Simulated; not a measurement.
**Al2Te3, a known structure type with other elements, at an estimated volume**

```
Te Al
1.0
     0.00000    7.21471    0.00000
     6.26061   -3.60735    0.00000
     4.05334    0.00000   -6.71930
Te Al
6 4
Direct
  0.75000 0.33340 0.00000
  0.58340 0.33340 0.50000
  0.08330 0.00000 0.00000
  0.91670 0.00000 0.50000
  0.41660 0.66660 0.00000
  0.25000 0.66660 0.50000
  0.45830 0.08320 0.87500
  0.62490 0.08320 0.37500
  0.12500 0.41660 0.87500
  0.29160 0.41660 0.37500
```

The numbers come from plane-wave PAW DFT: r2SCAN, no spin polarisation, 500 eV, 5×5×4 Γ-centred k points, fermi-dirac occupations (width 0.0392 eV). Nothing was relaxed.

**Electronic structure.** The gap is 1.48 eV, indirect (the least direct gap found is 1.60 eV). A semilocal functional usually gives too small a gap.
**Formation energy.** -0.45 eV an atom against the elements' usual phases (free molecules for gases, crystals otherwise, with no correction for O₂ or N₂), so it is bound against them; other compounds may still compete. Relaxing would lower it.
**Stress.** The pressure is 5.7 GPa (compression positive), so with the atoms held at these fractions the cell would first expand; the forces are large, so a full relaxation may end otherwise. The principal stresses 4.2, 5.2, 7.7 GPa differ, so its shape would change too.
**Charges.** Bader charges in e: Al +2.08, Te -1.43 to -1.29. In the mean Al gives up most and Te takes most.

Origin: a known structure type with other elements, at an estimated volume, so it need not be a known compound. Caveats: no spin-orbit coupling, which can shift this gap by tenths of an eV.

Timing: the run behind this (10 atoms in its input) took 3.5 min of wall time on one thread (processor not recorded). The program was a development build.
